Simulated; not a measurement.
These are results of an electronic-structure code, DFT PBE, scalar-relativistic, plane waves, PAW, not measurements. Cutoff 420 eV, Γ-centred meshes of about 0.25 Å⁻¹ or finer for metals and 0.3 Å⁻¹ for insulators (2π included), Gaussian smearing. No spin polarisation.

Structures of Cd2Se5, relaxed with PBE:

A.

Space group I4/m (No. 87). a = 7.417 Å, b = 7.417 Å, c = 7.038 Å, α = 90.00°, β = 90.00°, γ = 90.00°
```csv
atom,site,symmetry,x,y,z
Cd,4d,-4..,0.0000,0.5000,0.2500
Se,8h,m..,0.1886,0.7050,0.0000
Se,2a,4/m..,0.0000,0.0000,0.0000
```

B.

Space group R-3m:H (No. 166). a = 4.171 Å, b = 4.171 Å, c = 37.627 Å, α = 90.00°, β = 90.00°, γ = 120.00°
| atom | site | symmetry | x | y | z |
| --- | --- | --- | --- | --- | --- |
| Cd | 6c | 3m | 0.6667 | 0.3333 | 0.7665 |
| Se | 6c | 3m | 0.0000 | 0.0000 | 0.7044 |
| Se | 6c | 3m | 0.3333 | 0.6667 | 0.7912 |
| Se | 3a | -3m | 0.0000 | 0.0000 | 0.0000 |

C.

Space group P-3m1 (No. 164). a = 4.219 Å, b = 4.219 Å, c = 13.073 Å, α = 90.00°, β = 90.00°, γ = 120.00°
```json
{"atom": "Cd", "site": "2d", "symmetry": "3m.", "x": "0.3333", "y": "0.6667", "z": "0.0788"}
{"atom": "Se", "site": "2d", "symmetry": "3m.", "x": "0.6667", "y": "0.3333", "z": "0.1490"}
{"atom": "Se", "site": "2d", "symmetry": "3m.", "x": "0.3333", "y": "0.6667", "z": "0.3958"}
{"atom": "Se", "site": "1b", "symmetry": "-3m.", "x": "0.0000", "y": "0.0000", "z": "0.5000"}
```

With PBE the energies per atom relative to A are: B −11 meV, C −61 meV.

**Question.** Does r2SCAN, as single points on these cells at 500 eV, keep the order?

**Answer.** Two of them come within 10 meV/atom on cells that aren't relaxed at this level, so their order isn't resolved.

```csv
cell,group,"coarse PBE screen (meV/atom, to 10)","PBE, fine mesh (meV/atom)",r2SCAN at the PBE cell (meV/atom),r2SCAN pressure (GPa),gap PBE (eV),gap r2SCAN (eV)
A,I4/m,0,0,0,-1.4,0.00,0.00
B,R-3m,0,-11,2,-1.3,0.00,0.00
C,P-3m1,-40,-61,-46,-1.3,0.00,0.00
```

Energies count from A, gaps are read on the mesh, and pressure is positive in compression.

For metals, differences of a few meV/atom aren't resolved. No dispersion correction is applied, so the spacing and binding between layers, chains or molecules are poorly described (R-3m, P-3m1), and this can change margins and order among such cells. The zero gap of R-3m, P-3m1 may come from the functional, which often closes small gaps, or the cell may be a true semimetal. With atoms moved at random, A (by 166 meV/atom) fell into a lower structure. B and C had no clear such test and can be saddle points.

Wall-clock times with 7 atoms in the input, where recorded: r2SCAN single point (3 runs), 71 s to 2.9 min each; PBE cell relaxation (3 runs), 5.9 to 11 min each. They ran on one thread of AMD EPYC 9R45 (Zen 5) or Arm Neoverse N1. Launch command: `dft run input.yaml --threads 1 --pin off --max-ram 2560MiB --backend cpu --events-out ev --progress --plain --runs-dir out`. The times give a sense of scale, and aren't a controlled comparison. The hosts were shared, and the program was a development build.
